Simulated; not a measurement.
A trial cell of Sn5GeTe6, before relaxation:

```
Sn Ge Te
1.0
     4.42277    0.00000    0.00000
     0.00000    4.42277    0.00000
     0.00000    0.00000   18.76423
Sn Ge Te
5 1 6
Cartesian
  0.0000 0.0000 12.5095
  2.2114 2.2114 15.6369
  0.0000 0.0000 0.0000
  2.2114 2.2114 3.1274
  0.0000 0.0000 6.2547
  2.2114 2.2114 9.3821
  0.0000 0.0000 15.6369
  2.2114 2.2114 0.0000
  0.0000 0.0000 3.1274
  2.2114 2.2114 6.2547
  0.0000 0.0000 9.3821
  2.2114 2.2114 12.5095
```

Computed with DFT PBE, scalar-relativistic, plane waves, PAW. Cutoff 420 eV, Gaussian smearing, Γ-centred meshes. Cell and atoms relax on a converged mesh. In metals the finer mesh still leaves noise of several meV/atom or more. The steps can't lower the symmetry of their start. No spin polarisation.

A guess keeps its type if space group and coordination stay and the shape of the cell changes little (axis ratios within about 15 %, angles within 6°); the volume may change.

Q: Does this structure survive the relaxation?

A: It keeps its type. The symmetry stays P4/mmm (No. 123). The volume per atom grows by 4.7 %, from 30.6 to 32.0 Å³. The shortest distance goes from 3.13 Å (Ge–Te and Sn–Te) to 3.04 Å (Ge–Te). The ratio c/a of the conventional cell changes by a factor of 1.00. Counting neighbours within 15 % of an atom's shortest distance, the start has Ge 6, Sn 6, Te 6 and the end Ge 6, Sn 6, Te 6.

Formation energies are uncorrected and refer to the elements' standard structures at the same level. The references include grey tin.

Q: At what energy does it end?

A: −0.24 eV/atom. A negative formation energy is needed for stability but isn't enough: competing phases decide.

The last run used an 8×8×2 mesh (in the run's order of axes) for its 12-atom cell and Gaussian smearing of 0.10 eV. Spin–orbit coupling, which can matter for Te, is left out. The reference form of Te is held partly by dispersion forces, which this level lacks. A structure relaxed within its symmetry needn't be a true minimum.

Wall times with 12 atoms in the input, where recorded: PBE single point, 14 s; PBE cell relaxation (2 runs), 4.7 to 4.9 min each. They ran on one thread of Arm Neoverse V2. Launch command: `dft run input.yaml --threads 1 --pin off --max-ram 2560MiB --backend cpu --events-out ev --progress --plain --runs-dir out`. This isn't a like-for-like benchmark. The hosts were shared, and the program was a development build.
